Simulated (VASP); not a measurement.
Input of a VASP 6.6.1 run:

The input POSCAR:

```
InP
1.0
    0.0000000000      2.9499078504      2.9499078504
    2.9499078504      0.0000000000      2.9499078504
    2.9499078504      2.9499078504      0.0000000000
In P
1 1
Direct
    0.0000000000      0.0000000000      0.0000000000
    0.7500000000      0.7500000000      0.7500000000
```

INCAR.step1

```
SYSTEM = InP
PREC = Accurate ; ENCUT = 520
ISMEAR = -1 ; SIGMA = 0.05
LREAL = .FALSE. ; LASPH = .TRUE.
NELM = 100 ; NBANDS = 16
GGA = PE ; ALGO = Normal
EDIFF = 1E-4 ; LWAVE = .TRUE.
LCHARG = .FALSE.
```

File INCAR.step2:

```
SYSTEM = InP
PREC = Accurate ; ENCUT = 520
EDIFF = 1E-6 ; ISMEAR = -1
SIGMA = 0.05 ; LREAL = .FALSE.
LASPH = .TRUE. ; NELM = 100
ALGO = Normal ; ISIF = 2
LWAVE = .FALSE. ; LCHARG = .TRUE.
METAGGA = R2SCAN ; LMIXTAU = .TRUE.
IVDW = 13 ; VDW_S6 = 1.0
VDW_S8 = 0.6018749 ; VDW_A1 = 0.51559235
VDW_A2 = 5.77342911 ; LELF = .TRUE.
LVHAR = .TRUE. ; NBANDS = 16
ISTART = 1
```

KPOINTS

```
Automatic mesh
0
G
  8 8 8
  0 0 0
```

Potentials or basis: VASP PAW PBE potentials, release 64 (In_d, P).

Run with:

```bash
$ cat potpaw_PBE.64/In_d/POTCAR potpaw_PBE.64/P/POTCAR > POTCAR
$ cp INCAR.step1 INCAR
$ mpirun -np 1 vasp_std > vasp.out
$ cp INCAR.step2 INCAR
$ mpirun -np 1 vasp_std > vasp.out
```

Problem. Predict the band gap on the k mesh.

Solution. 1.05 eV.

Problem. Estimate the dispersion energy per atom.

Solution. -0.117 eV.

Problem. What does it give for the pressure?

Solution. -0.5 GPa.

Caveat: the PAW data sets were made with another functional, which shifts forces and pressure a little; spin-orbit coupling is left out, which moves the levels of the heavy elements.

**Experimental background.**

A printed reference work, data compilation reports, for a bulk crystal of InP at 1.6 K: band gap 1.4236 eV (direct).

Against the measured gap of InP, 1.4236 eV (direct; 1.6 K; a printed reference work, data compilation), the calculated 1.05 eV is off by -0.37 eV. Spin-orbit coupling on In is left out. The value is that of r2SCAN+D4, without temperature or zero-point motion.

The r2SCAN+D4 single point behind this (2 atoms in its input) took 29 s of wall time on one MPI rank of Intel Xeon 6975P-C (Granite Rapids). The host was shared, so the time is rough.
